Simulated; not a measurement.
# Equation of state of copper, hcp

Computed with DFT, RPBE, plane waves (420 eV) with PAW, scalar-relativistic. The PAW files were generated under PBE, with cores re-solved for the functional.

The cell is scaled uniformly from the relaxed one, with fractional coordinates and shape fixed. Energies are extrapolated to zero smearing, pressures are those at the given smearing. Magnetic state: spin not included.

```csv
V (Å³/atom),E − E₀ (meV/atom),P (GPa)
10.929,88.0,21.57
11.425,35.7,12.56
11.922,8.2,5.51
12.419,0.0,-0.02
12.916,7.0,-4.35
13.412,25.9,-7.75
13.909,54.2,-10.39
```

Problem. Fit a third-order Birch-Murnaghan equation.

Solution. V₀ = 12.42 Å³/atom, B₀ = 122 GPa, B₀′ = 5.1.

Time and hardware: 7 timed runs behind this (RPBE equation of state) needed 1.9 to 3.2 s of wall time each (median 2.7 s), on 2 threads of Arm Neoverse V1. Shared hosts; development build.
